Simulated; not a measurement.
The calculation used an electronic-structure code, DFT PBE, scalar-relativistic, plane waves, PAW. All cells share a 420 eV cutoff and Γ-centred k meshes spaced at most about 0.3 Å⁻¹ (about 0.25 or finer for metals, 2π included). No spin polarisation.

These are static total energies at zero pressure.

Compare these two cells of LiSb2P2, each relaxed at this level.

A.

Space group P-3m1 (No. 164). a = 4.849 Å, b = 4.849 Å, c = 5.647 Å, α = 90.00°, β = 90.00°, γ = 120.00°
```
atom  site  symmetry       x       y       z
  Li    1a      -3m.  0.0000  0.0000  0.0000
  Sb    2d       3m.  0.3333  0.6667  0.2587
   P    2d       3m.  0.3333  0.6667  0.7655
```

B.

Space group P4mm (No. 99). a = 5.212 Å, b = 5.212 Å, c = 5.007 Å, α = 90.00°, β = 90.00°, γ = 90.00°
| atom | site | symmetry | x | y | z |
| --- | --- | --- | --- | --- | --- |
| Li | 1a | 4mm | 0.0000 | 0.0000 | 0.8864 |
| Sb | 2c | 2mm. | 0.0000 | 0.5000 | 0.2582 |
| P | 1a | 4mm | 0.0000 | 0.0000 | 0.3972 |
| P | 1b | 4mm | 0.5000 | 0.5000 | 0.0909 |

Problem. Which is lower in energy, and by how much?

Solution. A is lower, by 55 meV/atom. A has space group P-3m1 (No. 164), 23.0 Å³/atom and no gap on its mesh; B has space group P4mm (No. 99), 27.2 Å³/atom and no gap. The shortest distance is 2.78 Å (Sb–P) in A and 2.45 Å (Li–P) in B. The denser one is the lower, and pressure would at first widen the difference. Even the lower one lies +0.08 eV/atom against the reference forms of the elements (uncorrected), so neither is stable at this level. In A, Li is surrounded by 6 P at 3.10 Å and 6 Sb at 3.16 Å; around Sb lie 5 P at 2.78–2.86 Å and 3 Li at 3.16 Å; around P lie 5 Sb at 2.78–2.86 Å and 3 Li at 3.10 Å. In B, Li is surrounded by 2 P at 2.45–2.56 Å; Sb has 4 P at 2.70–2.74 Å; P on its first site has 2 Li at 2.45–2.56 Å and 4 Sb at 2.70 Å; 1 more site not described. Both come from invented guesses.

Spin–orbit coupling, which can matter for Sb, is left out. In P-3m1, P4mm an odd number of electrons in the primitive cell allows no gap without spin; a larger cell or a magnetic state could open one. Cells relaxed within their symmetry can be saddle points.
